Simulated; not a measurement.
Two free-standing sheets computed with a plane-wave code: BP (honeycomb monolayer, relaxed with r2SCAN, a = 3.204 Å); MgO (honeycomb monolayer, relaxed with r2SCAN, a = 3.273 Å). Levels count from the vacuum; they are Kohn-Sham or hybrid levels of free sheets, without interface dipoles, strain from stacking or quasiparticle shifts. Computed values alone, no measurements; non-magnetic cells, some hypothetical.

| level | BP valence top (eV) | BP conduction bottom (eV) | MgO valence top (eV) | MgO conduction bottom (eV) |
| --- | --- | --- | --- | --- |
| PBE | -5.11 | -4.22 | -5.56 | -2.12 |
| r2SCAN | -5.26 | -4.18 | -5.86 | -1.80 |
| HSE06 | -5.42 | -4.07 | -6.56 | -1.73 |
| PBE0 | -5.73 | -3.78 | -6.97 | -1.40 |

Problem. Work out the band offsets of the pair with HSE06.

Solution. Valence offset: -5.42 − (-6.56) = 1.14 eV, with BP on top. Conduction offset: |-4.07 − (-1.73)| = 2.34 eV, with BP lower.

Problem. Which type of alignment is that, and where do carriers collect?

Solution. Type I: both edges of BP lie inside the gap of MgO, so electrons and holes collect in BP. All levels in the table give this type.

Problem. What is the lattice mismatch?

Solution. (3.273 − 3.204)/3.204 = +2.2 %, so a stack forms a moiré pattern or strains both layers.

Problem. Do the edges of BP straddle the water redox levels at pH 0, −4.44 and −5.67 eV?

Solution. The conduction bottom, -4.07 eV, lies 0.37 eV above H⁺/H₂, and the valence top, -5.42 eV, 0.25 eV above O₂/H₂O: no.

The meshes of the hybrids are coarse, so their gaps aren't converged to the digits shown.

Time and hardware: 12 timed runs behind this (inputs of 2 atoms) needed 2.6 to 71 s of wall time each (median 43 s), on 2 threads of AMD EPYC 7R13 (Zen 3), plus one NVIDIA H100 GPU for 8 of the runs. For example: PBE band structure (2 runs), 2.6 to 2.8 s each on 2 threads; PBE relaxation (2 runs), 68 to 71 s each on one NVIDIA H100 GPU, with 2 threads. This isn't a like-for-like benchmark. The hosts were shared, so the times are rough. The program was a development build.
